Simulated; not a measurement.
These are results of DFT PBE, scalar-relativistic, plane waves, PAW, not measurements. All cells share a 420 eV cutoff and Γ-centred k meshes spaced at most about 0.3 Å⁻¹ (about 0.25 or finer for metals, 2π included). Collinear spin in cells that started with moments and kept them past the coarse steps, no spin elsewhere.

These are static total energies at zero pressure.

Two relaxed structures of Al3CrN4:

A. (site moments Cr 2.3 μB)

```yaml
crystal:
  lattice:
    - [-2.05506, 2.05506, 4.09103]
    - [2.05506, -2.05506, 4.09103]
    - [2.05506, 2.05506, -4.09103]
  atoms:
    - { symbol: Al, position: [0.25000, 0.75000, 0.50000] }
    - { symbol: Al, position: [0.75000, 0.25000, 0.50000] }
    - { symbol: Al, position: [0.50000, 0.50000, 0.00000] }
    - { symbol: Cr, position: [0.00000, 0.00000, 0.00000] }
    - { symbol: N, position: [0.00000, 0.50000, 0.50000] }
    - { symbol: N, position: [0.74601, 0.74601, 0.00000] }
    - { symbol: N, position: [0.50000, 0.00000, 0.50000] }
    - { symbol: N, position: [0.25399, 0.25399, 0.00000] }
```

B. (site moments Cr 2.3 μB)

```yaml
crystal:
  lattice:
    - [2.90199, 0.00000, 0.00000]
    - [0.00000, 2.90199, 0.00000]
    - [0.00000, 0.00000, 8.19624]
  atoms:
    - { symbol: Al, position: [0.00000, 0.00000, 0.00000] }
    - { symbol: Al, position: [0.50000, 0.50000, 0.24898] }
    - { symbol: Al, position: [0.50000, 0.50000, 0.75102] }
    - { symbol: Cr, position: [0.00000, 0.00000, 0.50000] }
    - { symbol: N, position: [0.00000, 0.00000, 0.24626] }
    - { symbol: N, position: [0.50000, 0.50000, 0.50000] }
    - { symbol: N, position: [0.00000, 0.00000, 0.75374] }
    - { symbol: N, position: [0.50000, 0.50000, 0.00000] }
```

Question: Which arrangement of the elements on these sites is preferred, and by what margin?

Answer: They are level within the accuracy (under 1 meV/atom apart). The two share one framework of sites and differ in which element sits where. A has Al and Cr ordered on rock salt sites, space group I4/mmm (No. 139), 8.6 Å³/atom and a gap of 0.11 eV on its mesh; B has Al and Cr ordered on rock salt sites, space group P4/mmm (No. 123), 8.6 Å³/atom and no gap. Counting N atoms around Al and Cr (those within 1.25 times the shortest such distance or 1.15 times the sum of covalent radii), A and B both have Al 6, Cr 6. Both come from invented guesses.

The k mesh leaves some 4 meV/atom of noise in the energy of each metallic cell. Kohn–Sham gaps at this level usually fall short of measured ones. Another magnetic order may lie lower. Cells relaxed within their symmetry can be saddle points.

Of two of the runs behind this (PBE cell relaxation; inputs of 8 atoms), the shorter needed 2.4 min of wall time and the longer 3 min, on one thread of Intel Xeon Platinum 8259CL (Skylake/Cascade Lake). Launch command: `dft run input.yaml --threads 1 --pin off --max-ram 2560MiB --backend cpu --events-out ev --progress --plain --runs-dir out`. The hosts were shared with other jobs. The program was a development build.
